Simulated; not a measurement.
Calculated ³³S NMR of the central transition for ThH₂SO₆

Cell: a measured structure from the Crystallography Open Database (COD), ions relaxed with PBE at fixed cell.

```
CELL_PARAMETERS angstrom
11.68380 0.00000 0.00000
0.00000 6.04700 0.00000
0.00000 0.00000 7.04710
ATOMIC_POSITIONS crystal
Th 0.06288 0.25000 0.14817
Th 0.43712 0.75000 0.64817
Th 0.56288 0.25000 0.35183
Th 0.93712 0.75000 0.85183
H 0.83712 0.01821 0.16717
H 0.66288 0.98179 0.66717
H 0.33712 0.48179 0.33283
H 0.16288 0.51821 0.83283
H 0.16288 0.98179 0.83283
H 0.33712 0.01821 0.33283
H 0.66288 0.51821 0.66717
H 0.83712 0.48179 0.16717
S 0.86089 0.25000 0.55296
S 0.63911 0.75000 0.05296
S 0.36089 0.25000 0.94704
S 0.13911 0.75000 0.44704
O 0.97700 0.25000 0.46917
O 0.52300 0.75000 0.96917
O 0.47700 0.25000 0.03083
O 0.02300 0.75000 0.53083
O 0.15701 0.95049 0.32751
O 0.34299 0.04951 0.82751
O 0.65701 0.54951 0.17249
O 0.84299 0.45049 0.67249
O 0.84299 0.04951 0.67249
O 0.65701 0.95049 0.17249
O 0.34299 0.45049 0.82751
O 0.15701 0.54951 0.32751
O 0.27369 0.25000 0.10170
O 0.22631 0.75000 0.60170
O 0.77369 0.25000 0.39830
O 0.72631 0.75000 0.89830
O 0.91102 0.00153 0.10388
O 0.58898 0.99847 0.60388
O 0.41102 0.49847 0.39612
O 0.08898 0.50153 0.89612
O 0.08898 0.99847 0.89612
O 0.41102 0.00153 0.39612
O 0.58898 0.50153 0.60388
O 0.91102 0.49847 0.10388
```

Atoms are numbered from 1 in the order listed; like atoms form one site, named after its first atom.

Level of theory: DFT, r2SCAN, plane waves and PAW, scalar-relativistic, 500 eV cutoff, Γ-centred 2×4×3 k-points, Fermi–Dirac smearing 0.02 eV.

³³S has I = 3/2 and Q = -69.40 mb (Pyykkö 2018); at 11.7 T its Larmor frequency is ν₀ = 38.3 MHz. Only the quadrupole interaction is simulated: positions count from each site's isotropic chemical shift, and J coupling is left out, as are shift anisotropy and dipolar coupling, which fast spinning averages.

Simulated pattern of one S site (fast magic-angle spinning, Gaussian broadening 0.04 kHz):

```csv
offset (kHz),height
-0.996,0
-0.951,7
-0.905,16
-0.859,17
-0.814,18
-0.768,19
-0.723,21
-0.677,23
-0.631,25
-0.586,29
-0.540,51
-0.495,91
-0.449,100
-0.403,66
-0.358,51
-0.312,44
-0.267,38
-0.221,35
-0.175,32
-0.130,29
-0.084,27
-0.039,25
0.007,9
0.053,0
```

(1) Which |C_Q| and η does the pattern imply?

Results:

(1) The pattern spans 0.949 kHz before broadening and its centre of gravity is at -0.433 kHz, which fixes P_Q; the places of the horns and steps fix η. That gives P_Q = 0.814 MHz, |C_Q| = 0.707 MHz and η = 0.99. The sign of C_Q can't be read from the pattern.

The largest force is 0.7 eV/Å, so the atoms aren't at the calculated equilibrium and relaxing them would move these values. The entry's hydrogen positions were far off; the other atoms hardly move on relaxation.

The run took 4.9 min of wall time (4.9 min of CPU time) and 2.1 GiB at its peak, on 1 thread of Arm Neoverse V1 (aarch64; 8 cores open to the job, memory cap 3.0 GiB, no GPU), a shared host with a load of 0.9 a core.
